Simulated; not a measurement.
Ca$_{2}$IN, a known structure type with other elements, at an estimated volume

```
I Ca N
1.0
     3.88724    0.00000    0.00000
    -1.94362    3.36645    0.00000
     0.00000   -2.24430    7.45922
I Ca N
1 2 1
Direct
  0.00000 0.00000 0.00000
  0.22397 0.44794 0.67191
  0.77603 0.55206 0.32809
  0.50000 0.00000 0.50000
```

Single point with PBE, no spin polarisation. Cutoff 420 eV, PAW datasets, 8×8×8 Γ-centred k mesh, fermi-dirac filling (width 0.1 eV).

Electronic structure: The gap is 1.99 eV, direct at the points sampled. A semilocal functional usually gives too small a gap.
Forces: The largest is on Ca2 (and as large on other atoms): 0.84 eV/Å, components (0.00, 0.00, -0.84). It makes 60° with the line to a nearest neighbour, N4 at 2.58 Å.
Charges: Bader charges in e: Ca +1.41, I -0.82, N -1.99. In the mean Ca gives up most and N takes most.
Stress: The pressure is -3.2 GPa (compression positive), so with the atoms held at these fractions the cell would first shrink; the forces are large, so a full relaxation may end otherwise.
Formation energy: -1.14 eV an atom against the elements' usual phases (free molecules for gases, crystals otherwise, with no correction for O₂ or N₂), so it is bound against them; other compounds may still compete. Relaxing would lower it.
Contacts: Ca–N at 2.58 Å: least valence density 0.21 e/Å³ and ELF 0.10 there, a closed-shell (ionic or weak) contact. I–Ca at 3.32 Å: least valence density 0.09 e/Å³ and ELF 0.06 there, a closed-shell (ionic or weak) contact. I–I at 3.89 Å: least valence density 0.07 e/Å³ and ELF 0.09 there, a closed-shell (ionic or weak) contact. These are pseudo-fields; inside the PAW spheres they differ from the all-electron ones.

Origin: a known structure type with other elements, at an estimated volume, so it need not be a known compound. Caveats: no spin-orbit coupling, which can shift this gap by tenths of an eV.

Timing: the run behind this (4 atoms in its input) took 49 s on one thread (processor not recorded). The program was a development build.
